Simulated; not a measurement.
Computed with DFT PBE, scalar-relativistic, plane waves, PAW. Settings: cutoff 420 eV, Γ-centred meshes spaced at most about 0.3 Å⁻¹, and about 0.25 Å⁻¹ or finer for metals (2π included), Gaussian smearing. No spin polarisation.

Temperature and zero-point effects are left out.

Question: Order these relaxed structures of LuHf2O2 by energy, lowest first, with the energy over the lowest of them.
A.

```cif
data_structure
_symmetry_space_group_name_H-M 'Cmmm'
_symmetry_Int_Tables_number 65
_cell_length_a 6.5228
_cell_length_b 9.0946
_cell_length_c 2.9444
_cell_angle_alpha 90.000
_cell_angle_beta 90.000
_cell_angle_gamma 90.000
_cell_volume 174.67
loop_
_atom_site_label
_atom_site_type_symbol
_atom_site_symmetry_multiplicity
_atom_site_Wyckoff_symbol
_atom_site_fract_x
_atom_site_fract_y
_atom_site_fract_z
_atom_site_occupancy
Lu1 Lu 2 a 0.00000 0.00000 0.00000 1
Hf1 Hf 4 j 0.50000 0.84648 0.50000 1
O1 O 4 g 0.67265 0.00000 0.00000 1
```

B.

```cif
data_structure
_symmetry_space_group_name_H-M 'P4/mmm'
_symmetry_Int_Tables_number 123
_cell_length_a 3.4270
_cell_length_b 3.4270
_cell_length_c 7.8769
_cell_angle_alpha 90.000
_cell_angle_beta 90.000
_cell_angle_gamma 90.000
_cell_volume 92.51
loop_
_atom_site_label
_atom_site_type_symbol
_atom_site_symmetry_multiplicity
_atom_site_Wyckoff_symbol
_atom_site_fract_x
_atom_site_fract_y
_atom_site_fract_z
_atom_site_occupancy
Lu1 Lu 1 a 0.00000 0.00000 0.00000 1
Hf1 Hf 2 h 0.50000 0.50000 0.66928 1
O1 O 2 e 0.50000 0.00000 0.50000 1
```

C.

```cif
data_structure
_symmetry_space_group_name_H-M 'P6/mmm'
_symmetry_Int_Tables_number 191
_cell_length_a 5.7764
_cell_length_b 5.7764
_cell_length_c 3.9765
_cell_angle_alpha 90.000
_cell_angle_beta 90.000
_cell_angle_gamma 120.000
_cell_volume 114.91
loop_
_atom_site_label
_atom_site_type_symbol
_atom_site_symmetry_multiplicity
_atom_site_Wyckoff_symbol
_atom_site_fract_x
_atom_site_fract_y
_atom_site_fract_z
_atom_site_occupancy
Lu1 Lu 1 b 0.00000 0.00000 0.50000 1
Hf1 Hf 2 d 0.33333 0.66667 0.50000 1
O1 O 2 c 0.33333 0.66667 0.00000 1
```

D.

```cif
data_structure
_symmetry_space_group_name_H-M 'P-3m1'
_symmetry_Int_Tables_number 164
_cell_length_a 3.4177
_cell_length_b 3.4177
_cell_length_c 8.8948
_cell_angle_alpha 90.000
_cell_angle_beta 90.000
_cell_angle_gamma 120.000
_cell_volume 89.98
loop_
_atom_site_label
_atom_site_type_symbol
_atom_site_symmetry_multiplicity
_atom_site_Wyckoff_symbol
_atom_site_fract_x
_atom_site_fract_y
_atom_site_fract_z
_atom_site_occupancy
Lu1 Lu 1 a 0.00000 0.00000 0.00000 1
Hf1 Hf 2 d 0.66667 0.33333 0.68170 1
O1 O 2 d 0.66667 0.33333 0.40330 1
```

E.

```cif
data_structure
_symmetry_space_group_name_H-M 'Cmmm'
_symmetry_Int_Tables_number 65
_cell_length_a 5.5235
_cell_length_b 10.3142
_cell_length_c 3.2219
_cell_angle_alpha 90.000
_cell_angle_beta 90.000
_cell_angle_gamma 90.000
_cell_volume 183.55
loop_
_atom_site_label
_atom_site_type_symbol
_atom_site_symmetry_multiplicity
_atom_site_Wyckoff_symbol
_atom_site_fract_x
_atom_site_fract_y
_atom_site_fract_z
_atom_site_occupancy
Lu1 Lu 2 b 0.50000 0.00000 0.00000 1
Hf1 Hf 4 j 0.00000 0.16222 0.50000 1
O1 O 4 h 0.77491 0.00000 0.50000 1
```

Answer: E (0 meV/atom), D (79 meV/atom), B (331 meV/atom), A (393 meV/atom), C (638 meV/atom). Forms: E Cmmm; D P-3m1; B P4/mmm; A Cmmm; C P6/mmm. Counting O atoms around Hf and Lu (those within 1.25 times the shortest such distance or 1.15 times the sum of covalent radii; a plus sign parts nearer from farther groups; the shortest distance is added where it is long for a bond): E has Lu 4, Hf 2; D has Lu 6 from 4.1 Å, Hf 3+1; B has Lu 8 from 4.3 Å, Hf 4; A has Lu 2, Hf 4; C has Lu 12 from 3.9 Å, Hf 2. All come from invented guesses.

Spin–orbit coupling, which can matter for Hf, is left out. In Cmmm at 18.4 Å³/atom, P-3m1, P4/mmm, Cmmm at 17.5 Å³/atom, P6/mmm an odd number of electrons in the primitive cell allows no gap without spin; a larger cell or a magnetic state could open one. A magnetic state wasn't ruled out in cells without spin, among them Cmmm at 18.4 Å³/atom, P-3m1, P4/mmm, Cmmm at 17.5 Å³/atom, P6/mmm. Cells relaxed within their symmetry can be saddle points. Some candidate types were left out of the draw beforehand, so a known form may be missing.
